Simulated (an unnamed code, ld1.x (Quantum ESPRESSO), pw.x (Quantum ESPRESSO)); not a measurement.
# lithium: does the PAW potential hold in the solid?

```json
{"Element": "Li", "Generator": "ld1.x (Quantum ESPRESSO) 7.5", "Type": "PAW", "Functional": "PBEsol", "Relativity": "scalar-relativistic", "Frozen core": "none", "Valence charge": "3", "Reference configuration": "1s2 2s1 2p0", "Partial waves": "1s (bound): rcut 0.95, rcutus 1.20 bohr; 2s (bound): rcut 0.95, rcutus 1.20 bohr; 2p (bound, empty): rcut 4.10, rcutus 4.40 bohr; 2p channel at 5.3 Ry: rcut 4.10, rcutus 4.40 bohr; 3d channel at 0.15 Ry: rcut 2.80, rcutus 3.80 bohr", "Local potential": "all-electron potential smoothed inside 1.05 bohr (lloc = -1)", "Core correction": "none", "Augmentation charge": "PSQ, inside the norm-conserving radii"}
```

Crystal test: fcc Li in pw.x 7.5, no spin, 13³ k-points, Fermi–Dirac smearing 0.01 Ry, cutoffs 85/680 Ry. The lattice is a test structure that the element need not adopt, and mesh and smearing are coarse.

pw.x input:

```
&control
  calculation='scf', prefix='x', pseudo_dir='./', outdir='./tmp', tstress=.true., disk_io='none'
/
&system
  ibrav=0, nat=1, ntyp=1, ecutwfc=85, ecutrho=680, nbnd=8,
  occupations='smearing', smearing='fd', degauss=0.01
/
&electrons
  conv_thr=1e-09, mixing_beta=0.4, electron_maxstep=70
/
ATOMIC_SPECIES
Li 1.0 Li.UPF
CELL_PARAMETERS angstrom
  0.00000000 2.16607742 2.16607742
  2.16607742 0.00000000 2.16607742
  2.16607742 2.16607742 0.00000000
ATOMIC_POSITIONS crystal
Li 0.0000 0.0000 0.0000
K_POINTS automatic
13 13 13 0 0 0
```

```bash
pw.x < Li.scf.in > Li.scf.out
```

Task: How does the run end?

Result: Failed (cdiaghg: S matrix not positive definite). The atomic test gives a lowest overlap eigenvalue of -156.28 in the d channel. The largest radius (4.40 bohr) exceeds half the bond length (2.89 bohr), so the spheres overlap, which is one possible source of error among others. The ghost test of this file was not conclusive. Its overlap operator is not positive definite. The log shows:

```
Message from routine setup:
     using ibrav=0 with symmetry is DISCOURAGED, use correct ibrav instead
     lattice parameter (alat)  =       5.7888  a.u.
     unit-cell volume          =     137.1666 (a.u.)^3
     number of electrons       =         3.00
     number of Kohn-Sham states=            8
     kinetic-energy cutoff     =      85.0000  Ry
     charge density cutoff     =     680.0000  Ry
     scf convergence threshold =      1.0E-09
     Exchange-correlation= SLA  PW   PSX  PSC
     number of k points=    84  Fermi-Dirac smearing, width (Ry)=  0.0100
     Error in routine cdiaghg (14):
     S matrix not positive definite
```
